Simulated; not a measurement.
InBi, h-MgO type was put through the program (plane waves). Cell and atoms come from a relaxation with r2SCAN.

The cell:
```cif
data_structure
_symmetry_space_group_name_H-M 'P 1'
_symmetry_Int_Tables_number 1
_cell_length_a 5.2058
_cell_length_b 5.2058
_cell_length_c 6.3110
_cell_angle_alpha 90.000
_cell_angle_beta 90.000
_cell_angle_gamma 120.000
_cell_volume 148.12
loop_
_atom_site_label
_atom_site_type_symbol
_atom_site_fract_x
_atom_site_fract_y
_atom_site_fract_z
_atom_site_occupancy
In1 In 0.33333 0.66667 0.25000 1
In2 In 0.66667 0.33333 0.75000 1
Bi1 Bi 0.66667 0.33333 0.25000 1
Bi2 Bi 0.33333 0.66667 0.75000 1
```

The log, with set-up remarks and timings taken out:
```
scf.n_extra_bands = 5 over 28 filled bands (N_el = 56.0): the run solves 33 bands
Pseudopotential: In, paw, valence charge 13, recommended cutoff 500 eV (meta_gga)
Pseudopotential: Bi, paw, valence charge 15, recommended cutoff 500 eV (meta_gga)
Functional definition: r2SCAN
Crystal: 4 atoms, lattice volume = 148.117 Å³
Basis set: ecut = 500 eV, 3767 PW (Γ)
Bands: 33, of which v1, the nominal top of the filled ones, is band 28 counted from 1 (27 counted from 0)
Symmetry: 24 space group operations
Space group: P63/mmc (ITA 194)
k-points: 21 of 144
preconditioner: auto → LDOS  [metal: Δε(μ)=0.027 eV  σ=0.020 eV  ℏωp=22.8 eV  β→1.0]
Free energy (F): -36045.346310 eV
Internal energy: -36045.341295 eV  (E = F + TS)
E sigma→0 (E₀):  -36045.343802 eV
Entropy (-TS):   -0.005016 eV (-1.254 meV/atom)
Fermi energy:    7.306217 eV
--- Forces (eV/Å), atoms counted from 1 ---
  atom   1  In      0.00000      0.00000      0.00000
  atom   2  In      0.00000      0.00000      0.00000
  atom   3  Bi      0.00000      0.00000      0.00000
  atom   4  Bi      0.00000      0.00000      0.00000
--- Stress (GPa, compression-positive) ---
       -0.046004       0.000000       0.000000
        0.000000      -0.046004       0.000000
        0.000000       0.000000       0.007154
  P = ⅓ Tr σ = -0.0283 GPa (-0.283 kbar)
--- Band table (eV; the first three rows and the last of 21) ---
  k-point 0: bands = […, 3.1886, 3.7494, 5.2513, 5.2513, 5.5802, 7.1485, 7.1485, 7.2582, 9.6381, 9.6381, …]
  k-point 1: bands = […, 2.9074, 4.4131, 5.1879, 5.4805, 5.4805, 6.8165, 6.8165, 8.9898, 9.7387, 9.7387, …]
  k-point 2: bands = […, 3.3248, 3.3248, 6.0937, 6.0937, 6.0937, 6.0937, 7.7800, 7.7800, 10.3008, 10.3008, …]
  k-point 20: bands = […, 1.1109, 1.1109, 4.4216, 4.4216, 7.9514, 7.9514, 9.8077, 9.8077, 10.5540, 10.5540, …]
```

Levels at the listed points, from bands.tsv (eV from the Fermi energy, bands near the gap, counted from 0):
```tsv
# k_distance	band_23	band_24	band_25	band_26	band_27	band_28	band_29	band_30	band_31
# fermi_ev = 7.306217
# [0, 0, 0] at k_distance = 0.000000
# [0.5, 0, 0] at k_distance = 0.696836
# [0.3333333333, 0.3333333333, 0] at k_distance = 1.099155
# [0, 0, 0.5] at k_distance = 2.045327
# [0.5, 0, 0.5] at k_distance = 2.742163
# [0.3333333333, 0.3333333333, 0.5] at k_distance = 3.144481
# [0.5, 0, 0.05] at k_distance = 3.746626
# levels_relative_to = fermi_ev
0.000	-3.557	-2.055	-2.055	-1.726	-0.158	-0.158	-0.048	2.332	2.332
0.697	-4.756	-3.038	-2.974	-1.847	-0.817	-0.691	1.841	4.712	4.923
1.099	-5.160	-3.799	-2.463	-2.463	-1.514	1.970	1.970	3.871	4.611
2.045	-3.981	-1.213	-1.213	-1.213	-1.213	0.474	0.474	2.995	2.995
2.742	-6.092	-2.082	-2.082	-0.420	-0.420	1.525	1.525	2.758	2.758
3.144	-6.195	-2.885	-2.885	0.645	0.645	2.501	2.501	3.248	3.248
3.747	-4.798	-2.974	-2.964	-1.780	-0.837	-0.676	1.803	4.715	4.984
```
In order the rows are Γ, M, K, A, L, H, L–M (0.90).

**Question.** Reconstruct the input.

**Answer.**
```yaml
crystal:
  # lattice and atoms as above
kpoints:
  mp_grid: { grid: [6, 6, 4] }
  band_path:
    path:
      - [0.0, 0.0, 0.0]
      - [0.5, 0.0, 0.0]
      - [0.3333333333, 0.3333333333, 0.0]
      - [0.0, 0.0, 0.5]
      - [0.5, 0.0, 0.5]
      - [0.3333333333, 0.3333333333, 0.5]
      - [0.5, 0.0, 0.05]
    npoints: 1
hamiltonian:
  xc: r2scan
scf:
  occupations: { method: fermi_dirac, width: 0.02 }
  n_extra_bands: 5
output:
  forces: true
  stress: true
  eigenvalues: true
```
A single point prints forces and stress when the output block asks for them. Keys that aren't typed take their defaults; thresholds and the kind of smearing can't be read off these lines.

r2SCAN gives no gap: the lowest nominally empty band dips 1.34 eV below the top of the last filled one (its bottom at M, the top at H), so the cell is a metal or semimetal at this level.

Run as `dft run input.yaml --threads 2 --pin off --max-ram 2211MiB --backend cpu --events-out ev --progress --plain --runs-dir out`.

Spin-unpolarised throughout. Whether this structure exists isn't addressed.

No spin-orbit coupling is included; it can move band edges with weight on the heavy atoms by tenths of an eV.

Where bands overlap, v1 and c1 are numbered by the electron count and aren't everywhere filled or empty.

Time and hardware: 4 timed runs behind this (inputs of 4 atoms) took 20 to 62 s of wall time each, on 2 threads (processor not recorded). Of these: r2SCAN single point, 21 s; r2SCAN relaxation, 62 s. The times give a sense of scale, and aren't a controlled comparison. The program was a development build.
